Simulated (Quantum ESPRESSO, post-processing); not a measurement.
# AlN(10-10), stepped through the number of layers, part 5 of 10

What law, if any, do the results for AlN(10-10) follow against the number of layers?

Quantum ESPRESSO 7.5; plane-wave DFT, PBE, GBRV ultrasoft pseudopotentials.

So far. Step 11 (Electrostatic potential, 2 layers): The slope in the vacuum is 0.100 eV/Å for an applied 0.10 V/Å, as it should be.

**12. Response between 0 and 0.1 V/A, ions free, 2 layers**

The response with the ions free follows from the relaxed dipole.

Read from the output:

| Quantity | Value |
| --- | --- |
| polarisability a cell | 7.156 Å³ |
| sheet polarisability 4πα/A | 5.716 Å |

Change of the potential energy, second field less first against z:

| z (Å) | change of the potential energy, second field less first (eV) |
| --- | --- |
| 0.0 | -0.347 |
| 0.5 | -0.645 |
| 1.0 | -0.595 |
| 1.5 | -0.545 |
| 2.0 | -0.495 |
| 2.5 | -0.445 |
| 3.0 | -0.395 |
| 3.5 | -0.345 |
| 4.0 | -0.295 |
| 4.5 | -0.245 |
| 5.0 | -0.196 |
| 5.5 | -0.147 |
| 6.0 | -0.0988 |
| 6.5 | -0.0546 |
| 7.0 | -0.0186 |
| 7.5 | -0.00292 |
| 8.0 | 0.0143 |
| 8.5 | -0.00277 |
| 9.0 | -0.0258 |
| 9.5 | -0.0108 |
| 10.0 | 0.00688 |
| 10.5 | 0.0201 |
| 11.0 | 0.0225 |
| 11.5 | -0.0251 |
| 12.0 | 0.00422 |
| 12.5 | 0.0115 |
| 13.0 | 0.0446 |
| 13.5 | 0.0877 |
| 14.0 | 0.135 |
| 14.5 | 0.184 |
| 15.0 | 0.234 |
| 15.5 | 0.283 |
| 16.0 | 0.333 |
| 16.5 | 0.383 |
| 17.0 | 0.433 |
| 17.5 | 0.483 |
| 18.0 | 0.533 |
| 18.5 | 0.583 |
| 19.0 | 0.613 |
| 19.5 | -0.138 |

**13. Relaxing the ions, 3 layers**

System of this step: AlN(10-10), 3 layers. The cell holds 12 atoms: 6 Al and 6 N. Cell: a = 3.132 Å, b = 5.023 Å, c = 22.338 Å, α = 90.0°, β = 90.0°, γ = 90.0°. It derives from AlN. Vacuum lies along c.

m1.relax.in

```
&control
  prefix = 'm1.relax'
  outdir = './out'
  pseudo_dir = './pseudo'
  nstep = 90
  forc_conv_thr = 6e-05
  calculation = 'relax'
  etot_conv_thr = 1e-07
/
&system
  ibrav = 0
  nat = 12
  ntyp = 2
  ecutwfc = 40
  ecutrho = 200
  occupations = 'fixed'
/
&electrons
  conv_thr = 1e-10
  mixing_beta = 0.4
  electron_maxstep = 120
/
&ions
/
ATOMIC_SPECIES
  Al  26.9815  al_pbe_v1.uspp.F.UPF
  N   14.0070  n_pbe_v1.2.uspp.F.UPF
CELL_PARAMETERS angstrom
  3.13182983500000 0.00000000000000 0.00000000000000
  0.00000000000000 5.02319053700000 0.00000000000000
  0.00000000000000 0.00000000000000 22.33757631421616
ATOMIC_POSITIONS crystal
  Al  0.500000000000 0.500000000000 0.358344716549
  N   0.500000000000 0.882000000000 0.358344716549
  Al  0.000000000000 0.000000000000 0.398817654664
  N   0.000000000000 0.382000000000 0.398817654664
  Al  0.000000000000 0.500000000000 0.479763530942
  N   0.000000000000 0.882000000000 0.479763530942
  Al  0.500000000000 0.000000000000 0.520236469058
  N   0.500000000000 0.382000000000 0.520236469058
  Al  0.500000000000 0.500000000000 0.601182345336
  N   0.500000000000 0.882000000000 0.601182345336
  Al  0.000000000000 0.000000000000 0.641655283451
  N   0.000000000000 0.382000000000 0.641655283451
K_POINTS automatic
  6 4 1 0 0 0
```

Started as:

```bash
$ OMP_NUM_THREADS=1 mpirun -n 4 pw.x -nk 2 -in m1.relax.in > m1.relax.out
```

Log:

```text
[banner, memory and clock lines left out]
Program PWSCF v.7.5 starts
[...]
Message from routine setup:
[...]
number of electrons       =        48.00
     number of Kohn-Sham states=           24
     kinetic-energy cutoff     =      40.0000  Ry
     charge density cutoff     =     200.0000  Ry
[...]
number of k points=    12
[...]
Dense  grid:   113379 G-vectors     FFT dimensions: (  30,  48, 192)
[...]
negative rho (up, down):  2.714E-04 0.000E+00
     Starting wfcs are   48 randomized atomic wfcs
[...]
negative rho (up, down):  2.853E-04 0.000E+00
[...]
estimated scf accuracy    <       4.59342216 Ry
[...]
negative rho (up, down):  4.260E-04 0.000E+00
[...]
estimated scf accuracy    <       0.19478960 Ry
[...]
negative rho (up, down):  4.949E-04 0.000E+00
[...]
estimated scf accuracy    <       0.09267398 Ry
[...]
negative rho (up, down):  5.649E-04 0.000E+00
[...]
estimated scf accuracy    <       0.06680951 Ry
[...]
negative rho (up, down):  6.432E-04 0.000E+00
[...]
estimated scf accuracy    <       0.03392076 Ry
[...]
negative rho (up, down):  6.567E-04 0.000E+00
[...]
estimated scf accuracy    <       0.00508676 Ry
[...]
negative rho (up, down):  6.681E-04 0.000E+00
[...]
estimated scf accuracy    <       0.00191148 Ry
[...]
negative rho (up, down):  6.797E-04 0.000E+00
[...]
estimated scf accuracy    <       0.00010240 Ry
[...]
negative rho (up, down):  6.866E-04 0.000E+00
[...]
estimated scf accuracy    <       0.00001028 Ry
[...]
negative rho (up, down):  6.907E-04 0.000E+00
[...]
estimated scf accuracy    <       0.00000103 Ry
[...]
negative rho (up, down):  6.927E-04 0.000E+00
[...]
estimated scf accuracy    <       0.00000052 Ry
[...]
negative rho (up, down):  6.941E-04 0.000E+00
[...]
estimated scf accuracy    <       0.00000130 Ry
[...]
negative rho (up, down):  6.948E-04 0.000E+00
[...]
estimated scf accuracy    <       0.00000002 Ry
[...]
negative rho (up, down):  6.952E-04 0.000E+00
[...]
estimated scf accuracy    <       0.00000007 Ry
[...]
negative rho (up, down):  6.954E-04 0.000E+00
[...]
estimated scf accuracy    <          4.5E-09 Ry
[...]
negative rho (up, down):  6.956E-04 0.000E+00
[...]
estimated scf accuracy    <          4.6E-10 Ry
[...]
negative rho (up, down):  6.958E-04 0.000E+00
[...]
highest occupied level (ev):    -0.4057
!    total energy              =    -161.92259391 Ry
     estimated scf accuracy    <          6.7E-11 Ry
[...]
one-electron contribution =   -1508.24149388 Ry
     hartree contribution      =     770.91131608 Ry
     xc contribution           =     -58.68513323 Ry
     ewald contribution        =     634.09271712 Ry
     convergence has been achieved in  17 iterations
     negative rho (up, down):  6.958E-04 0.000E+00
[...]
Total force =     0.208972     Total SCF correction =     0.000007
[...]
negative rho (up, down):  8.389E-04 0.000E+00
[...]
negative rho (up, down):  7.538E-04 0.000E+00
[...]
estimated scf accuracy    <       0.00777630 Ry
[...]
negative rho (up, down):  7.293E-04 0.000E+00
[...]
estimated scf accuracy    <       0.00178960 Ry
[...]
negative rho (up, down):  7.094E-04 0.000E+00
[...]
estimated scf accuracy    <       0.00018965 Ry
[...]
negative rho (up, down):  7.076E-04 0.000E+00
[...]
estimated scf accuracy    <       0.00013694 Ry
[...]
negative rho (up, down):  7.061E-04 0.000E+00
[...]
estimated scf accuracy    <       0.00001314 Ry
[...]
negative rho (up, down):  7.060E-04 0.000E+00
[...]
estimated scf accuracy    <       0.00003820 Ry
[...]
negative rho (up, down):  7.061E-04 0.000E+00
[...]
estimated scf accuracy    <       0.00000032 Ry
[...]
negative rho (up, down):  7.064E-04 0.000E+00
[...]
estimated scf accuracy    <       0.00000024 Ry
[...]
negative rho (up, down):  7.067E-04 0.000E+00
[...]
estimated scf accuracy    <          2.8E-09 Ry
[...]
negative rho (up, down):  7.068E-04 0.000E+00
[...]
estimated scf accuracy    <       0.00000002 Ry
[...]
negative rho (up, down):  7.069E-04 0.000E+00
[...]
estimated scf accuracy    <          4.2E-10 Ry
[...]
negative rho (up, down):  7.071E-04 0.000E+00
[...]
highest occupied level (ev):    -0.5005
!    total energy              =    -161.95970732 Ry
     estimated scf accuracy    <          2.1E-11 Ry
[...]
one-electron contribution =   -1509.03195088 Ry
     hartree contribution      =     771.35152138 Ry
     xc contribution           =     -58.76898685 Ry
     ewald contribution        =     634.48970903 Ry
     convergence has been achieved in  12 iterations
     negative rho (up, down):  7.071E-04 0.000E+00
[...]
Total force =     0.146896     Total SCF correction =     0.000006
[...]
negative rho (up, down):  8.706E-04 0.000E+00
[...]
negative rho (up, down):  7.725E-04 0.000E+00
[...]
estimated scf accuracy    <       0.00636949 Ry
[...]
negative rho (up, down):  7.438E-04 0.000E+00
[...]
estimated scf accuracy    <       0.00132512 Ry
[...]
negative rho (up, down):  7.164E-04 0.000E+00
[...]
estimated scf accuracy    <       0.00016193 Ry
[...]
negative rho (up, down):  7.106E-04 0.000E+00
[...]
estimated scf accuracy    <       0.00009055 Ry
[...]
negative rho (up, down):  7.062E-04 0.000E+00
[...]
estimated scf accuracy    <       0.00000728 Ry
[...]
negative rho (up, down):  7.057E-04 0.000E+00
[...]
estimated scf accuracy    <       0.00001738 Ry
[...]
negative rho (up, down):  7.058E-04 0.000E+00
[...]
estimated scf accuracy    <       0.00000180 Ry
[...]
negative rho (up, down):  7.061E-04 0.000E+00
[...]
estimated scf accuracy    <       0.00000024 Ry
[...]
negative rho (up, down):  7.062E-04 0.000E+00
[...]
estimated scf accuracy    <       0.00000004 Ry
[...]
negative rho (up, down):  7.064E-04 0.000E+00
[...]
estimated scf accuracy    <       0.00000003 Ry
[...]
negative rho (up, down):  7.064E-04 0.000E+00
[...]
estimated scf accuracy    <          4.4E-09 Ry
[...]
negative rho (up, down):  7.065E-04 0.000E+00
[...]
estimated scf accuracy    <          1.9E-09 Ry
[...]
negative rho (up, down):  7.065E-04 0.000E+00
[...]
estimated scf accuracy    <          3.9E-10 Ry
[...]
negative rho (up, down):  7.065E-04 0.000E+00
[...]
highest occupied level (ev):    -0.6254
[...]
Total force =     0.025310     Total SCF correction =     0.000008
[...]
negative rho (up, down):  8.059E-04 0.000E+00
[...]
negative rho (up, down):  7.811E-04 0.000E+00
[...]
estimated scf accuracy    <       0.00047537 Ry
[...]
negative rho (up, down):  7.688E-04 0.000E+00
[...]
estimated scf accuracy    <       0.00007057 Ry
[...]
negative rho (up, down):  7.643E-04 0.000E+00
[...]
estimated scf accuracy    <       0.00001260 Ry
[...]
negative rho (up, down):  7.638E-04 0.000E+00
[...]
estimated scf accuracy    <       0.00000173 Ry
[...]
negative rho (up, down):  7.637E-04 0.000E+00
[...]
estimated scf accuracy    <       0.00000040 Ry
[...]
negative rho (up, down):  7.640E-04 0.000E+00
[...]
estimated scf accuracy    <       0.00000005 Ry
[...]
negative rho (up, down):  7.643E-04 0.000E+00
[...]
estimated scf accuracy    <       0.00000002 Ry
[...]
negative rho (up, down):  7.645E-04 0.000E+00
[...]
estimated scf accuracy    <       0.00000002 Ry
[...]
negative rho (up, down):  7.646E-04 0.000E+00
[...]
estimated scf accuracy    <          3.9E-09 Ry
[...]
negative rho (up, down):  7.646E-04 0.000E+00
[...]
estimated scf accuracy    <          2.3E-10 Ry
[...]
negative rho (up, down):  7.647E-04 0.000E+00
[...]
highest occupied level (ev):    -0.8898
!    total energy              =    -161.99982915 Ry
     estimated scf accuracy    <          8.3E-11 Ry
[...]
one-electron contribution =   -1523.97759393 Ry
     hartree contribution      =     778.40904392 Ry
     xc contribution           =     -59.01851418 Ry
     ewald contribution        =     642.58723504 Ry
     convergence has been achieved in  11 iterations
     negative rho (up, down):  7.647E-04 0.000E+00
[...]
Total force =     0.027108     Total SCF correction =     0.000014
[...]
negative rho (up, down):  8.154E-04 0.000E+00
[...]
negative rho (up, down):  7.856E-04 0.000E+00
[...]
estimated scf accuracy    <       0.00109114 Ry
[...]
negative rho (up, down):  7.765E-04 0.000E+00
[...]
estimated scf accuracy    <       0.00016698 Ry
[...]
negative rho (up, down):  7.707E-04 0.000E+00
[...]
estimated scf accuracy    <       0.00003182 Ry
[...]
negative rho (up, down):  7.702E-04 0.000E+00
[...]
estimated scf accuracy    <       0.00000392 Ry
[...]
negative rho (up, down):  7.704E-04 0.000E+00
[...]
estimated scf accuracy    <       0.00000084 Ry
[...]
negative rho (up, down):  7.709E-04 0.000E+00
[...]
estimated scf accuracy    <       0.00000007 Ry
[...]
negative rho (up, down):  7.714E-04 0.000E+00
[...]
estimated scf accuracy    <       0.00000002 Ry
[...]
negative rho (up, down):  7.717E-04 0.000E+00
[...]
estimated scf accuracy    <       0.00000007 Ry
[...]
negative rho (up, down):  7.719E-04 0.000E+00
[...]
estimated scf accuracy    <          1.2E-09 Ry
[...]
negative rho (up, down):  7.720E-04 0.000E+00
[...]
estimated scf accuracy    <          1.9E-10 Ry
[...]
negative rho (up, down):  7.722E-04 0.000E+00
[...]
highest occupied level (ev):    -0.9198
!    total energy              =    -162.00094835 Ry
     estimated scf accuracy    <          8.2E-11 Ry
[...]
one-electron contribution =   -1530.80431717 Ry
     hartree contribution      =     781.76890811 Ry
     xc contribution           =     -59.04061473 Ry
     ewald contribution        =     646.07507545 Ry
     convergence has been achieved in  11 iterations
     negative rho (up, down):  7.722E-04 0.000E+00
[...]
Total force =     0.024492     Total SCF correction =     0.000021
[...]
negative rho (up, down):  8.460E-04 0.000E+00
[...]
negative rho (up, down):  7.965E-04 0.000E+00
[...]
estimated scf accuracy    <       0.00164059 Ry
[...]
negative rho (up, down):  7.787E-04 0.000E+00
[...]
estimated scf accuracy    <       0.00024778 Ry
[...]
negative rho (up, down):  7.707E-04 0.000E+00
[...]
estimated scf accuracy    <       0.00004628 Ry
[...]
negative rho (up, down):  7.699E-04 0.000E+00
[...]
estimated scf accuracy    <       0.00000615 Ry
[...]
negative rho (up, down):  7.702E-04 0.000E+00
[...]
estimated scf accuracy    <       0.00000114 Ry
[...]
negative rho (up, down):  7.706E-04 0.000E+00
[...]
estimated scf accuracy    <       0.00000005 Ry
[...]
negative rho (up, down):  7.710E-04 0.000E+00
[...]
estimated scf accuracy    <          8.0E-09 Ry
[...]
negative rho (up, down):  7.713E-04 0.000E+00
[...]
estimated scf accuracy    <          8.0E-09 Ry
[...]
negative rho (up, down):  7.715E-04 0.000E+00
[...]
estimated scf accuracy    <          9.4E-09 Ry
[...]
negative rho (up, down):  7.716E-04 0.000E+00
[...]
estimated scf accuracy    <          6.0E-10 Ry
[...]
negative rho (up, down):  7.717E-04 0.000E+00
[...]
estimated scf acc
[...]
Total force =     0.013837     Total SCF correction =     0.000003
[...]
negative rho (up, down):  7.769E-04 0.000E+00
[...]
negative rho (up, down):  7.746E-04 0.000E+00
[...]
estimated scf accuracy    <       0.00008449 Ry
[...]
negative rho (up, down):  7.733E-04 0.000E+00
[...]
estimated scf accuracy    <       0.00001286 Ry
[...]
negative rho (up, down):  7.726E-04 0.000E+00
[...]
estimated scf accuracy    <       0.00000151 Ry
[...]
negative rho (up, down):  7.724E-04 0.000E+00
[...]
estimated scf accuracy    <       0.00000031 Ry
[...]
negative rho (up, down):  7.723E-04 0.000E+00
[...]
estimated scf accuracy    <       0.00000005 Ry
[...]
negative rho (up, down):  7.723E-04 0.000E+00
[...]
estimated scf accuracy    <          9.2E-09 Ry
[...]
negative rho (up, down):  7.723E-04 0.000E+00
[...]
estimated scf accuracy    <          1.2E-09 Ry
[...]
negative rho (up, down):  7.724E-04 0.000E+00
[...]
highest occupied level (ev):    -0.9510
!    total energy              =    -162.00191966 Ry
     estimated scf accuracy    <          8.6E-11 Ry
[...]
one-electron contribution =   -1540.29344504 Ry
     hartree contribution      =     786.48401075 Ry
     xc contribution           =     -59.07097103 Ry
     ewald contribution        =     650.87848565 Ry
     convergence has been achieved in   8 iterations
     negative rho (up, down):  7.724E-04 0.000E+00
[...]
Total force =     0.006402     Total SCF correction =     0.000014
[...]
negative rho (up, down):  7.706E-04 0.000E+00
[...]
negative rho (up, down):  7.722E-04 0.000E+00
[...]
estimated scf accuracy    <       0.00001660 Ry
[...]
negative rho (up, down):  7.733E-04 0.000E+00
[...]
estimated scf accuracy    <       0.00000238 Ry
[...]
negative rho (up, down):  7.739E-04 0.000E+00
[...]
estimated scf accuracy    <       0.00000022 Ry
[...]
negative rho (up, down):  7.742E-04 0.000E+00
[...]
estimated scf accuracy    <       0.00000004 Ry
[...]
negative rho (up, down):  7.743E-04 0.000E+00
[...]
estimated scf accuracy    <          9.3E-09 Ry
[...]
negative rho (up, down):  7.744E-04 0.000E+00
[...]
estimated scf accuracy    <          9.0E-10 Ry
[...]
negative rho (up, down):  7.744E-04 0.000E+00
[...]
estimated scf accuracy    <          2.3E-10 Ry
[...]
negative rho (up, down):  7.744E-04 0.000E+00
[...]
estimated scf accuracy    <          7.1E-11 Ry
[...]
negative rho (up, down):  7.745E-04 0.000E+00
[...]
highest occupied level (ev):    -0.9504
!    total energy              =    -162.00196409 Ry
     estimated scf accuracy    <          2.1E-12 Ry
[...]
one-electron contribution =   -1540.35980989 Ry
     hartree contribution      =     786.52274884 Ry
     xc contribution           =     -59.07107591 Ry
     ewald contribution        =     650.90617286 Ry
     convergence has been achieved in   9 iterations
     negative rho (up, down):  7.745E-04 0.000E+00
[...]
```

It took 5.6 min on 4 MPI ranks of Arm Neoverse V1, shared host; peak memory 0.49 GiB.

Step by step:

```csv
step,energy less that of the first step (eV),largest force (eV/Å)
1,0.0000,2.7002
2,-0.5050,2.1050
3,-0.8273,1.3184
4,-0.9864,0.8138
5,-1.0173,0.3581
6,-1.0370,0.3631
7,-1.0508,0.3505
8,-1.0661,0.2572
9,-1.0771,0.1486
10,-1.0793,0.0618
11,-1.0799,0.0306
12,-1.0800,0.0176
13,-1.0800,0.0168
14,-1.0801,0.0181
15,-1.0801,0.0139
16,-1.0802,0.0089
17,-1.0802,0.0047
18,-1.0802,0.0024
19,-1.0802,0.0015
```

The atoms that moved most (Å):

```csv
atom,dx,dy,dz,length
Al11,0.000,0.125,-0.273,0.300
Al1,0.000,0.125,0.273,0.300
Al3,0.000,-0.033,-0.094,0.100
Al9,0.000,-0.033,0.094,0.100
Al5,0.000,-0.004,0.058,0.058
Al7,0.000,-0.004,-0.058,0.058
N2,0.000,-0.032,0.048,0.058
N12,0.000,-0.032,-0.048,0.058
```

The relaxation lowers the energy by 90 meV an atom.

This step gave:

* free energy: -2204.1493 eV
* valence top, on the run's zero: -0.9456 eV

**14. Self-consistent run, 3 layers**

m1.f0.in

```
&control
  prefix = 'm1.f0'
  outdir = './out'
  pseudo_dir = './pseudo'
  calculation = 'scf'
  tprnfor = .true.
  tefield = .true.
  dipfield = .true.
/
&system
  ibrav = 0
  nat = 12
  ntyp = 2
  ecutwfc = 40
  ecutrho = 200
  occupations = 'fixed'
  edir = 3
  emaxpos = 0.97
  eopreg = 0.04
  eamp = 0.0
  nbnd = 28
/
&electrons
  conv_thr = 1e-09
  mixing_beta = 0.4
  electron_maxstep = 120
  mixing_mode = 'plain'
/
ATOMIC_SPECIES
  Al  26.9815  al_pbe_v1.uspp.F.UPF
  N   14.0070  n_pbe_v1.2.uspp.F.UPF
CELL_PARAMETERS angstrom
  3.13182983500000 0.00000000000000 0.00000000000000
  0.00000000000000 5.02319053700000 0.00000000000000
  0.00000000000000 0.00000000000000 22.33757631421616
ATOMIC_POSITIONS crystal
  Al  0.500000000000 0.524967610800 0.370569414800
  N   0.500000000000 0.875533738000 0.360498275200
  Al  0.000000000000 -0.006584430300 0.394594992900
  N   0.000000000000 0.373858729000 0.398399773800
  Al  0.000000000000 0.499191510000 0.482360874200
  N   0.000000000000 0.879032842500 0.479920425400
  Al  0.500000000000 -0.000808490000 0.517639125800
  N   0.500000000000 0.379032842500 0.520079574600
  Al  0.500000000000 0.493415569700 0.605405007100
  N   0.500000000000 0.873858729000 0.601600226200
  Al  0.000000000000 0.024967610800 0.629430585200
  N   0.000000000000 0.375533738000 0.639501724800
K_POINTS automatic
  6 4 1 0 0 0
```

Started as:

```bash
$ OMP_NUM_THREADS=1 mpirun -n 4 pw.x -nk 2 -in m1.f0.in > m1.f0.out
```

Log:

```text
[banner, memory and clock lines left out]
Program PWSCF v.7.5 starts
[...]
number of electrons       =        48.00
     number of Kohn-Sham states=           28
     kinetic-energy cutoff     =      40.0000  Ry
     charge density cutoff     =     200.0000  Ry
[...]
number of k points=    14
[...]
Dense  grid:   113379 G-vectors     FFT dimensions: (  27,  45, 192)
[...]
negative rho (up, down):  2.838E-04 0.000E+00
[...]
Starting wfcs are   48 randomized atomic wfcs
[...]
negative rho (up, down):  3.095E-04 0.000E+00
[...]
estimated scf accuracy    <       4.38787741 Ry
[...]
negative rho (up, down):  4.575E-04 0.000E+00
[...]
estimated scf accuracy    <       0.16349161 Ry
[...]
negative rho (up, down):  5.953E-04 0.000E+00
[...]
estimated scf accuracy    <       0.04932176 Ry
[...]
negative rho (up, down):  7.022E-04 0.000E+00
[...]
estimated scf accuracy    <       0.00674789 Ry
[...]
negative rho (up, down):  7.315E-04 0.000E+00
[...]
estimated scf accuracy    <       0.00156010 Ry
[...]
negative rho (up, down):  7.495E-04 0.000E+00
[...]
estimated scf accuracy    <       0.00018892 Ry
[...]
negative rho (up, down):  7.625E-04 0.000E+00
[...]
estimated scf accuracy    <       0.00008019 Ry
[...]
negative rho (up, down):  7.705E-04 0.000E+00
[...]
estimated scf accuracy    <       0.00000800 Ry
[...]
negative rho (up, down):  7.751E-04 0.000E+00
[...]
estimated scf accuracy    <       0.00000403 Ry
[...]
negative rho (up, down):  7.780E-04 0.000E+00
[...]
estimated scf accuracy    <       0.00000054 Ry
[...]
negative rho (up, down):  7.798E-04 0.000E+00
[...]
estimated scf accuracy    <       0.00000011 Ry
[...]
negative rho (up, down):  7.809E-04 0.000E+00
[...]
estimated scf accuracy    <       0.00000002 Ry
[...]
negative rho (up, down):  7.815E-04 0.000E+00
[...]
Total length         40.5234 bohr
[...]
estimated scf accuracy    <          1.3E-09 Ry
[...]
negative rho (up, down):  7.825E-04 0.000E+00
[...]
Computed dipole along edir(3) :
        Dipole               -0.0000 Ry au,         -0.0000 Debye
        Dipole field         -0.0000 Ry au,
        Potential amp.        0.0000 Ry
        Total length         40.5234 bohr
[...]
highest occupied, lowest unoccupied level (ev):    -0.9457    1.5728
!    total energy              =    -162.00197991 Ry
     estimated scf accuracy    <          2.0E-10 Ry
[...]
one-electron contribution =   -1541.31346969 Ry
     hartree contribution      =     787.00301268 Ry
     xc contribution           =     -59.07487196 Ry
     ewald contribution        =     651.38334905 Ry
     electric field correction =       0.00000000 Ry
     convergence has been achieved in  14 iterations
     negative rho (up, down):  7.825E-04 0.000E+00
[...]
Total force =     0.000217     Total SCF correction =     0.000015
[...]
```

Wall time 31 s (4 MPI ranks); peak memory 0.46 GiB.

Read from the output:

```
free energy                          : -2204.1492 eV
dipole along the normal              : 0 e·Å
valence top, on the run's zero       : -0.9457 eV
conduction bottom, on the run's zero : 1.573 eV
gap by band count                    : 2.518 eV
```

[end of part 5 of 10]

[Logs are printed without paths, hosts, clocks, repeated set-up lines and the standing remarks that a program may print on its own settings, such as how far it seeks lower states.]

[Hosts, paths, dates, database ids (printed as entryN), source tags and the programs' standing remarks are cut or masked in the printed files.]

[Maps of the electrostatic potential energy from the unnamed code leave out the sawtooth potential of an applied field or a dipole correction, so their vacuum need not be flat; planar profiles and work functions include it.]
